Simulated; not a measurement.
What a trial cell of AlCl3 relaxes into

The calculation used an electronic-structure code, DFT PBE, scalar-relativistic, plane waves, PAW. Cutoff 420 eV, Γ-centred k mesh, Gaussian smearing, no spin polarisation in the final step.

AlCl3 was placed on the sites of a reported Cu3Pd cell (P4/mmm, No. 123), with Al in place of Pd, Cl in place of Cu, at a guessed volume.

```yaml
crystal:
  lattice:
    - [4.49778, 0.00000, 0.00000]
    - [0.00000, 4.49778, 0.00000]
    - [0.00000, 0.00000, 4.45155]
  atoms:
    - { symbol: Al, position: [0.00000, 0.00000, 0.00000] }
    - { symbol: Cl, position: [0.00000, 0.50000, 0.50000] }
    - { symbol: Cl, position: [0.50000, 0.00000, 0.50000] }
    - { symbol: Cl, position: [0.50000, 0.50000, 0.00000] }
```

Cell and atoms relax at zero pressure; the relaxation can't lower the symmetry of the start.

Energies over the elements count from the elements' standard structures at the same level (Cl₂ as a molecule), with no empirical corrections.

(1) What does it relax into?

(2) What are its volume, energy, density and gap?

## Answers

(1) It keeps P4/mmm (No. 123). Conventional cell: a = 4.541 Å, c = 3.949 Å. Around Al lie 8 Cl at 3.01 Å and 4 Cl at 3.21 Å; Cl on Wyckoff site e (2 atoms of the primitive cell) has 4 Al at 3.01 Å, 4 Cl at 3.01 Å and 4 Cl at 3.21 Å; Cl on Wyckoff site c (1 atom of the primitive cell) is coordinated by 8 Cl at 3.01 Å and 4 Al at 3.21 Å.

```xyz
4
Lattice="4.5411 0.0000 0.0000 0.0000 4.5411 0.0000 0.0000 0.0000 3.9492" Properties=species:S:1:pos:R:3 pbc="T T T"
Al    0.0000    0.0000    0.0000
Cl    0.0000    2.2706    1.9746
Cl    2.2706    0.0000    1.9746
Cl    2.2706    2.2706    0.0000
```

(2) The volume per atom is 20.36 Å³. The density is 2.72 g/cm³. The energy over the elements is 0.06 eV/atom and the gap on the 10×10×12 mesh is 0 eV (a metal).

The final run used a 10×10×12 mesh on its 4-atom cell and 0.10 eV smearing. The k mesh leaves about 4 meV/atom of noise in metals. Symmetry constrained the relaxation, so the result can be a saddle point. The steps took of the order of 60 core-seconds in all.

Hardware used for the timed run behind this: one thread of Arm Neoverse N1. The host was shared, and the program was a development build.
